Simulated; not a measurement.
Cu Kα1 powder pattern (kinematic, no thermal factors).
| 2θ (°) | relative intensity |
| --- | --- |
| 18.80 | 3 |
| 19.17 | 31 |
| 26.71 | 100 |
| 26.98 | 3 |
| 33.09 | 67 |
| 38.14 | 58 |
| 38.90 | 27 |
| 43.02 | 15 |
| 47.34 | 1 |
| 47.82 | 39 |
| 55.04 | 19 |
| 55.62 | 37 |
| 58.83 | 6 |
| 59.94 | 1 |
| 62.21 | 17 |
| 65.74 | 17 |
| 66.78 | 8 |
| 69.44 | 19 |
| 73.29 | 3 |
| 75.85 | 19 |
| 81.60 | 6 |
| 83.52 | 3 |
| 84.80 | 2 |
| 85.76 | 2 |
| 87.75 | 3 |
| 89.65 | 6 |

The pattern is computed from a structure relaxed with the program, DFT PBE, scalar-relativistic, plane waves, PAW. Collinear spin, ending at 1.5 μB a primitive cell. Its elements are Al, Ru.

Q: Give the structure.

A: Al3Ru2.
Space group P4/mmm (No. 123). a = 4.715 Å, b = 4.715 Å, c = 4.626 Å, α = 90.00°, β = 90.00°, γ = 90.00°
| atom | site | symmetry | x | y | z |
| --- | --- | --- | --- | --- | --- |
| Al | 2e | mmm. | 0.0000 | 0.5000 | 0.5000 |
| Al | 1d | 4/mmm | 0.5000 | 0.5000 | 0.5000 |
| Ru | 2f | mmm. | 0.0000 | 0.5000 | 0.0000 |

A pattern alone doesn't exclude other cells with like lines; this is the one computed.

Another cell of Al3Ru2 relaxed alike, in P6_3/m, lies 1.31 eV/atom lower, so this cell isn't the stable form at this level.

The cell was found from a structure generator's guess, not taken from experiment.

Time and hardware: 3 of the runs behind this (inputs of 5 to 10 atoms) took 3.1 to 4.7 min of wall time each, on one thread of Intel Xeon at 2.5 GHz (Skylake/Cascade Lake). Launch command: `dft run input.yaml --threads 1 --pin off --max-ram 2560MiB --backend cpu --events-out ev --progress --plain --runs-dir out`. The hosts were shared with other jobs. The program was a development build.
